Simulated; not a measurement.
Method: DFT PBE, scalar-relativistic, plane waves, PAW. All cells share a 420 eV cutoff and Γ-centred k meshes spaced at most about 0.3 Å⁻¹ (about 0.25 or finer for metals, 2π included). No spin polarisation.

Temperature and zero-point effects are left out.

Two relaxed structures of LaTa₃O:

A.

Space group P6_3/mmc (No. 194). a = 6.666 Å, b = 6.666 Å, c = 4.982 Å, α = 90.00°, β = 90.00°, γ = 120.00°
| atom | site | symmetry | x | y | z |
| --- | --- | --- | --- | --- | --- |
| La | 2d | -6m2 | 0.3333 | 0.6667 | 0.7500 |
| Ta | 6h | mm2 | 0.1557 | 0.3114 | 0.2500 |
| O | 2a | -3m. | 0.0000 | 0.0000 | 0.0000 |

B.

Space group Pm-3m (No. 221). a = 4.487 Å, b = 4.487 Å, c = 4.487 Å, α = 90.00°, β = 90.00°, γ = 90.00°
```json
{"atom": "La", "site": "1b", "symmetry": "m-3m", "x": "0.5000", "y": "0.5000", "z": "0.5000"}
{"atom": "Ta", "site": "3d", "symmetry": "4/mm.m", "x": "0.0000", "y": "0.0000", "z": "0.5000"}
{"atom": "O", "site": "1a", "symmetry": "m-3m", "x": "0.0000", "y": "0.0000", "z": "0.0000"}
```

Problem. Which is lower in energy, and by how much?

Solution. B is lower, by 59 meV/atom. A has space group P6_3/mmc (No. 194), 19.2 Å³/atom and no gap on its mesh; B has the antiperovskite type, space group Pm-3m (No. 221), 18.1 Å³/atom and no gap. The denser one is the lower, and pressure would at first widen the difference. In A, La is surrounded by 12 Ta at 3.23–3.34 Å; around Ta lie 2 O at 2.19 Å, 6 Ta at 3.07–3.11 Å, 4 La at 3.23–3.34 Å and 2 Ta at 3.55 Å; around O lie 6 Ta at 2.19 Å and 2 O at 2.49 Å. In B, La is surrounded by 12 Ta at 3.17 Å, 8 O at 3.89 Å and 6 La at 4.49 Å; Ta is surrounded by 2 O at 2.24 Å, 4 La at 3.17 Å and 8 Ta at 3.17 Å; O is surrounded by 6 Ta at 2.24 Å. Both come from invented guesses.

Spin–orbit coupling, which can matter for Ta, is left out. Cells relaxed within their symmetry can be saddle points.
